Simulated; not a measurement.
An input:

```yaml
crystal:
  lattice:
    - [-2.9942212767, 2.9942212767, 2.9942212767]
    - [2.9942212767, -2.9942212767, 2.9942212767]
    - [2.9942212767, 2.9942212767, -2.9942212767]
  atoms:
    - { symbol: Rb, position: [0.0, 0.0, 0.0] }
hamiltonian:
  xc: revpbe
  pseudopotentials:
    kind: paw
    paw:
      Rb: "pseudopotentials/Rb.paw"
basis:
  ecutwfc: 420
  fft_grid_basis: typed
kpoints:
  mp_grid: { grid: [13, 13, 13], shift: [0, 0, 0] }
magnetization:
  spin_polarized: false
scf:
  occupations: { method: fermi_dirac, width: 0.1 }
output:
  stress: true
```

and its output:

```
Engine: dft, aarch64-unknown-linux-gnu
Pseudopotentials: kind: paw
Pseudopotential: Rb, paw, valence charge 9, recommended cutoff 420 eV (normal) 
Functional definition: revPBE
  parameter kappa = 1.245
  parameter beta = 0.06672455060314922
  exchange = pbe_x(kappa = kappa, mu = beta*pi^2/3)
  correlation = pbe_c(beta = beta)
Crystal: 1 atoms, lattice volume = 107.377 Å³
Basis set: ecut = 420 eV, 2123 PW (Γ)
Bands: 9, of which v1, the nominal top of the filled ones, is band 5 counted from 1 (4 counted from 0)
Symmetry: 48 space group operations
Space group: Im-3m (ITA 229), of the structure as read, at distance tolerance 4.8e-5 Å
k-points: 84 of 2197
Non-local potential: Rb, projectors of the file, l = 0: 3, l = 1: 2, l = 2: 2
PAW form: soft (Blöchl's): semilocal exchange-correlation on the pseudo side does not see the compensation charge
PAW frozen core: Rb, regenerated for the run's functional, and the local potential with it (the file was generated under x = pbe(κ = 0.804, μ = 0.2195149727645171), c = pbe(β = 0.06672455060314922))
PAW one-centre angular grid: Rb, 110 points (default); XC on 64 Gauss nodes
Initial density: superposition of atomic densities (neutral atoms: chi_scale 0, normalization atom), corrected by the library's trained network
Initial wavefunctions: pseudopotential atomic-orbital guess
Functional: x = revpbe(κ = 1.245, μ = 0.2195149727645171), c = pbe(β = 0.06672455060314922)
SCF iter   1: F=—  HF=-3272.205133 eV  |F-HF|=—  |Δ(HF+E_count)|=         —  Δρ=7.55e-4  dr2=3.60e-4  ethr=1.77e-3  ⟨swp⟩=8.1  Hψ=6472  notcnv=0
SCF iter   2: F=—  HF=-3272.206195 eV  |F-HF|=—  |Δ(HF+E_count)|=   1.06e-3  Δρ=5.08e-4  dr2=1.68e-4  ethr=4.00e-6  ⟨swp⟩=2.5  Hψ=1855  notcnv=0
SCF iter   3: F=—  HF=-3272.206432 eV  |F-HF|=—  |Δ(HF+E_count)|=   2.37e-4  Δρ=1.24e-4  dr2=4.87e-6  ethr=1.87e-6  ⟨swp⟩=2.9  Hψ=1177  notcnv=0
SCF iter   4: F=—  HF=-3272.206431 eV  |F-HF|=—  |Δ(HF+E_count)|=   7.37e-7  Δρ=4.31e-5  dr2=9.26e-7  ethr=5.42e-8  ⟨swp⟩=1.5  Hψ=801  notcnv=0
SCF iter   5: F=—  HF=-3272.206433 eV  |F-HF|=—  |Δ(HF+E_count)|=   2.18e-6  Δρ=8.61e-6  dr2=1.23e-7  ethr=1.03e-8  ⟨swp⟩=2.9  Hψ=1097  notcnv=0
SCF iter   6: F=-3272.206433 eV  HF=-3272.206433 eV  |F-HF|=6.92e-9  |Δ(HF+E_count)|=   4.46e-8  Δρ=5.22e-6  dr2=2.71e-8  ethr=1.11e-9  ⟨swp⟩=4.2  Hψ=2265  notcnv=0
SCF 1 converged in 6 iterations: F = -3272.206433 eV  dr2 = 2.71e-8
SCF converged after 6 iterations
Free energy (F): -3272.206433 eV
Harris-Foulkes:  -3272.206433 eV  (|F-HF|=6.92e-9)
Internal energy: -3272.174446 eV  (E = F + TS)
E sigma→0 (E₀):  -3272.190439 eV
Entropy (-TS):   -0.031987 eV (-31.987 meV/atom)
Fermi energy:    1.418116 eV
--- Per-component energies (eV) ---
  E_band       = -124.835132
  E_kinetic    = 190.631986
  E_local      = -741.566858  (includes V_loc(G=0)·N_el)
  E_nonlocal   = 172.618494
  E_hartree    = 212.483028
  E_xc         = -129.615169
  E_vxc        = -135.109495  (∫ρ·V_xc dr)
  E_paw        = -2622.271150  (= ΣΔE_a)
  E_vpaw       = -36.378063  (= ΣTr[D̂ρ^β])
  E_aug_tail   = -0.000001  (compensation charges beyond the density's cutoff)
  E_ewald      = -354.407457
  E_core_change = -0.047319  (= ΣΔE_core)
  E_smearing   = -0.031987  (= −TS)
  E_closure    = 0.000000  (closes the sum)
  Σ components = -3272.206433   (vs F -3272.206433, Δ=0.00e0)
--- Stress (GPa, compression-positive) ---
       -0.154220       0.000000      -0.000000
        0.000000      -0.154220      -0.000000
        0.000000      -0.000000      -0.154220
  P = ⅓ Tr σ = -0.1542 GPa (-1.542 kbar)
```

The revPBE equation of state behind this took 0.96 s of wall time on 4 threads (processor not recorded). The program was a development build.
